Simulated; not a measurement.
**Ta started on a B site in zincblende BN, 64 atoms, charge +2**

All numbers come from an electronic-structure code (PAW, plane waves, no spin–orbit coupling) at the single k point (¼, ¼, ¼) without its symmetry partners. The atoms were relaxed with PBEsol in a fixed cell; other functionals are single points on those atoms unless said otherwise. The valence top and gap of the host come from its small cell on a dense mesh, with the band extrema sought between the mesh points, lined up by the mean potential, PBEsol gap 4.30 eV, HSE06 gap 5.80 eV, r²SCAN gap 5.01 eV. The charge correction uses an assumed dielectric constant of 7.1.

Cell: a = 7.212 Å, b = 7.212 Å, c = 7.212 Å, α = 90.00°, β = 90.00°, γ = 90.00°.

Nearest atoms after relaxation, from the placed atom (for vacancies from the middle of the vacant sites): N at 1.84 Å, N at 1.84 Å, N at 1.84 Å, N at 1.87 Å, B at 2.57 Å, B at 2.57 Å, B at 2.57 Å, B at 2.65 Å.

Chemical potentials μ are those of reference phases of the elements at zero temperature by the same functional (the usual solids, diamond for C, grey Sn, and the molecules H2, N2, O2, F2, Cl2, Br2 and S8).

```tsv
functional	E(defect) − E(host) − Σ nμ + q·E_VBM (eV)	monopole (eV)	alignment (eV)	formation energy at E_F = VBM (eV)	moment (μB)	wall time, shared host
PBEsol	3.73	1.60	0.92	6.25	0 (no spin)	20 s on 7 threads of Neoverse-V2 (relaxation)
HSE06	2.34	1.60	0.98	4.92	0 (no spin)	46 s on 7 threads of Neoverse-V2
r²SCAN	3.52	1.60	0.94	6.06	0 (no spin)	11 s on 7 threads of Neoverse-V2
```

(1) How does the monopole term follow by hand for this cubic cell?

HSE06 one-electron levels near the gap (the ten most localised at most), from the host's valence top, not corrected for the charge's images:

| level (eV) | spin | filling | atoms sharing it | element of the atom with most weight |
| --- | --- | --- | --- | --- |
| -0.15 | both | 2.00 | 47.7 | spread |
| -0.15 | both | 2.00 | 47.7 | spread |
| 4.59 | both | 0.00 | 3.0 | Ta |
| 4.59 | both | 0.00 | 3.0 | Ta |

r²SCAN one-electron levels near the gap (the ten most localised at most), from the host's valence top, not corrected for the charge's images:

```
level (eV)  spin  filling  atoms sharing it  element of the atom with most weight
     -0.11  both     2.00              47.4                                spread
     -0.11  both     2.00              47.4                                spread
      3.62  both     0.00               2.9                                    Ta
      3.62  both     0.00               2.9                                    Ta
```

All elements are taken at their own reference at once; growth conditions shift these energies, within the limits that competing phases set.

The runs had no spin; a d shell or close levels can favour a state with a moment.

One k point and a cell of this size can leave errors of several tenths of an eV in such numbers.

Results:

(1) q²·α·e²/(4πε₀)/(2εL) with the Madelung constant α = 2.837 and e²/4πε₀ = 14.40 eV·Å: 4 × 2.837 × 14.40 / (2 × 7.1 × 7.212) = 1.60 eV.
